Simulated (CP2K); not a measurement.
Crystal: CuO.

```
Cu O
1.0
     3.17550    0.00000    0.00000
     0.00000    3.17550    0.00000
     0.00000    0.00000    4.64953
Cu O
2 2
Direct
  0.00000 0.00000 0.00000
  0.50000 0.50000 0.00000
  0.50000 0.00000 0.26700
  0.00000 0.50000 0.73300
```

The cell was built by a generator and needn't be a form met in nature.

```yaml
Program: CP2K 2026.2
Task: relaxation of cell and atoms
Functional: PBE
Potentials_or_basis: POTENTIAL_UZH Cu GTH-PBE-q11, O GTH-PBE-q6; TZVP-MOLOPT-PBE-GTH basis
Density_cutoff: 8163 eV
k_mesh: 6 × 6 × 5
Occupations: fermi-dirac, width 0.1 eV
Spin: no spin polarisation
```

At the start: pressure 19.9 GPa; volume 11.72 Å³/atom.

Question: How do energy, volume and symmetry change on relaxing?

Answer: Over 15 steps the energy falls by 725.0 meV/atom and the volume is 15.68 Å³/atom (+33.8 %); space group P4/nmm (No. 129, to 0.05 Å).

Step by step:
| step | energy change (eV) | largest force (eV/Å) | volume (Å³) |
| --- | --- | --- | --- |
| 1 | 0.0000 | 0.6724 | 46.88 |
| 2 | -0.1875 | 0.8008 | 47.77 |
| 3 | -1.0603 | 1.5140 | 54.73 |
| 4 | -1.2853 | 1.7320 | 58.32 |
| 5 | -1.4769 | 1.6806 | 62.87 |
| 6 | -1.6092 | 1.6127 | 64.99 |
| 7 | -1.9887 | 1.5947 | 69.23 |
| 8 | -2.1611 | 0.8635 | 72.23 |
| 9 | -2.5278 | 0.8109 | 68.79 |
| 10 | -2.8117 | 0.0062 | 60.20 |
| 11 | -2.8972 | 0.0228 | 63.15 |
| 12 | -2.8998 | 0.0089 | 62.79 |
| 13 | -2.8998 | 0.0035 | 62.74 |
| 14 | -2.8998 | 0.0059 | 62.72 |
| 15 | -2.8998 | 0.0059 | 62.72 |

Final structure:
```
CELL_PARAMETERS angstrom
3.90960 0.00000 0.00000
0.00000 3.90960 0.00000
0.00000 0.00000 4.10351
ATOMIC_POSITIONS crystal
Cu 0.00000 0.00000 0.00000
Cu 0.50000 0.50000 0.00000
O 0.50000 0.00000 0.02947
O 0.00000 0.50000 0.97053
```

Caveat: the volume moved by over 15 % at a fixed basis, so the end points are rough; the basis of atomic orbitals isn't converged, which shifts pressures, moduli and gaps; the run has no spin polarisation.

Time and hardware: the PBE cell relaxation behind this (4 atoms in its input) took 66 min of wall time on 2 threads of AMD EPYC (Zen 3). Launch command: `OMP_NUM_THREADS=2 cp2k.psmp -i cuo_vcrelax.inp -o cuo_vcrelax.out`. The host was shared, so the time is rough.
